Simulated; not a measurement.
TiAs, 2 atoms in the cell. It takes space group P4/mmm (No. 123, tetragonal). Conventional cell: a = 3.586 Å, b = 3.586 Å, c = 2.809 Å, α = 90.00°, β = 90.00°, γ = 90.00°. Ti (site symmetry 4/mmm) has 4 As at 2.54 Å and 2 Ti at 2.81 Å as nearest neighbours. As (site symmetry 4/mmm) has 4 Ti at 2.54 Å and 2 As at 2.81 Å as nearest neighbours. The cell was built by a generator and needn't be a form met in nature.

* Program: an electronic-structure code
* Task: phonons
* Functional: PBEsol
* Potentials or basis: built-in PAW
* Cutoff: 420 eV (not typed: the program's choice for these potentials)
* k mesh: 6 × 6 × 7
* Occupations: fermi-dirac, width 0.05 eV
* Spin: no spin polarisation

Potentials or basis: built-in PAW.

The run is started by

```console
$ dft run input.yaml --threads 2 --pin off --max-ram 5632MiB --backend cpu --events-out ev --progress --plain --runs-dir out
```

Hardware: 2 threads of Arm Neoverse V1, with other jobs on the host.

Task: Estimate the wall time of this run.

Result: It took 9.4 s on 2 threads of Arm Neoverse V1, with other jobs on the host, peak memory 0.45 GiB. Counts: scf iterations 9, plane waves 717, k points 64, bands 18.
